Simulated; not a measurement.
# What a trial cell of ZrTi relaxes into

All numbers below come from an electronic-structure code, DFT PBE, scalar-relativistic, plane waves, PAW. Cutoff 420 eV, Γ-centred k mesh, Gaussian smearing, no spin polarisation in the final step.

ZrTi was placed on the MnP structure type (Pnma, No. 62), with Zr in place of Mn, Ti in place of P, at a guessed volume.

```
CELL_PARAMETERS angstrom
6.13679 0.00000 0.00000
0.00000 3.70191 0.00000
0.00000 0.00000 6.90214
ATOMIC_POSITIONS crystal
Zr 0.99500 0.75000 0.20000
Zr 0.00500 0.25000 0.80000
Zr 0.50500 0.25000 0.70000
Zr 0.49500 0.75000 0.30000
Ti 0.81000 0.75000 0.57000
Ti 0.19000 0.25000 0.43000
Ti 0.69000 0.25000 0.07000
Ti 0.31000 0.75000 0.93000
```

Steps on the 4×6×4 mesh (8 atoms). 12 of 17 steps are shown, and the free energy counts from the last. Trial steps that were taken back and renewals of the plane-wave basis can be among the rows.

```tsv
step	ΔF (meV/atom)	V (Å³/atom)	P (GPa)	largest force component (eV/Å)
1	520.4	19.60	9.30	1.129
2	353.1	21.07	1.90	0.840
4	249.3	21.55	0.09	0.216
5	249.9	21.90	-1.39	0.152
7	239.6	21.50	0.16	0.123
8	217.1	21.29	0.77	0.282
10	50.2	20.82	0.85	0.216
11	18.2	20.48	1.48	0.132
13	13.2	20.81	0.24	0.037
14	2.0	20.81	1.15	0.039
16	0.0	21.07	-0.01	0.005
17	0.0	21.07	-0.01	0.005
```

A final relaxation ran on a 6×12×6 mesh. The relaxed crystal, Pnma (No. 62):

```cif
data_structure
_symmetry_space_group_name_H-M 'Pnma'
_symmetry_Int_Tables_number 62
_cell_length_a 7.3903
_cell_length_b 2.9575
_cell_length_c 7.7114
_cell_angle_alpha 90.000
_cell_angle_beta 90.000
_cell_angle_gamma 90.000
_cell_volume 168.55
loop_
_atom_site_label
_atom_site_type_symbol
_atom_site_symmetry_multiplicity
_atom_site_Wyckoff_symbol
_atom_site_fract_x
_atom_site_fract_y
_atom_site_fract_z
_atom_site_occupancy
Zr1 Zr 4 c 0.99656 0.75000 0.17925 1
Ti1 Ti 4 c 0.83625 0.75000 0.51474 1
```

```
Volume per atom          : 21.07 Å³
Density                  : 5.48 g/cm³
Energy over the elements : 0.24 eV/atom
Gap on the 6×12×6 mesh   : 0 eV (a metal)
```

The zero of energy is the elements' standard structures at the same level; no fitted shifts are applied.

The final run used a 6×12×6 mesh on its 8-atom cell and 0.10 eV smearing. For metals, differences of a few meV/atom aren't resolved.

A structure relaxed within its symmetry needn't be a true minimum.

Cost: 3 runs of about 14 core-minutes in all, on Arm Neoverse V1 (shared hosts).